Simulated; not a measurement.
## CrB-type SrPb

Method: PBE, scalar-relativistic; no spin polarisation; PAW, 420 eV, 8×8×8 k-mesh, Gaussian smearing of 0.05 eV. The datasets are the program's generated set soft_2.

```
Sr Pb
1.0
     2.56139   -6.20141    0.00000
     2.56139    6.20141    0.00000
     0.00000    0.00000    4.71138
Sr Pb
2 2
Direct
  0.86662 0.13338 0.25000
  0.13338 0.86662 0.75000
  0.58459 0.41541 0.25000
  0.41541 0.58459 0.75000
```

The start was a prototype's sites filled with these elements; the Crystallography Open Database holds the compound in this structure.

Problem. Which orbitals carry the states at the Fermi level, and how many states are there?

Solution. Within 0.1 eV of it: Pb 6p 82 %, Sr 5s 11 % (shares among the projected shells, which hold 71 % of the states there). The Fermi level sits on a steep edge: the density of states is 1.4, 1.6 and 2.6 states/eV per cell at −0.1, 0 and +0.1 eV.

Density of states (tetrahedra, averaged over 0.5 eV; states/eV per cell of 4 atoms; energy in eV from the Fermi level; projections on Löwdin-orthogonalised atomic orbitals, summed over sites):

```tsv
E	total	Pb 6p	Sr 5s	Pb 6s	Sr 4p	Sr 4s
-7.60	1.4	0.1	0.1	1.2	0.0	0.0
-7.10	1.6	0.2	0.1	1.4	0.0	0.0
-6.60	0.0	0.0	0.0	0.0	0.0	0.0
-6.10	0.0	0.0	0.0	0.0	0.0	0.0
-5.60	0.0	0.0	0.0	0.0	0.0	0.0
-5.10	0.0	0.0	0.0	0.0	0.0	0.0
-4.60	0.0	0.0	0.0	0.0	0.0	0.0
-4.10	0.0	0.0	0.0	0.0	0.0	0.0
-3.60	0.0	0.0	0.0	0.0	0.0	0.0
-3.10	1.1	0.8	0.3	0.0	0.0	0.0
-2.60	2.5	1.8	0.4	0.1	0.0	0.0
-2.10	2.7	2.1	0.3	0.1	0.0	0.0
-1.60	3.2	2.7	0.2	0.1	0.0	0.0
-1.10	4.2	3.7	0.1	0.1	0.0	0.0
-0.60	1.4	1.1	0.0	0.0	0.0	0.0
-0.10	1.6	1.0	0.1	0.1	0.0	0.0
0.40	3.1	1.6	0.2	0.1	0.0	0.0
0.90	2.8	1.2	0.2	0.1	0.0	0.0
1.40	2.0	0.7	0.2	0.1	0.0	0.0
1.90	3.8	0.7	0.5	0.1	0.0	0.0
2.40	4.4	0.7	0.5	0.1	0.0	0.0
2.90	4.2	0.4	0.3	0.1	0.0	0.0
3.40	5.5	0.4	0.5	0.1	0.0	0.0
3.90	5.4	0.3	0.4	0.0	0.0	0.0
4.40	7.4	0.4	0.4	0.0	0.0	0.0
4.90	5.8	0.4	0.3	0.0	0.0	0.0
5.40	3.7	0.3	0.2	0.0	0.0	0.0
5.90	4.1	0.5	0.4	0.0	0.0	0.0
```

Scalar-relativistic only: spin–orbit splittings of the heavy atoms' levels are missing. The relaxed cell is 5 % larger in volume than the cell of this structure in the Crystallography Open Database (35.66 Å³/atom, 1967).

Timing: the PBE single point behind this (4 atoms in its input) took 60 s (wall time) on 2 threads of Intel Xeon 6975P-C (Granite Rapids), with a peak memory of 1.3 GiB. Command: `dft run input.yaml --threads 2 --pin off --max-ram 2662MiB --backend cpu --events-out ev --progress --plain --runs-dir out`. The host was shared with other jobs. The program was a development build.
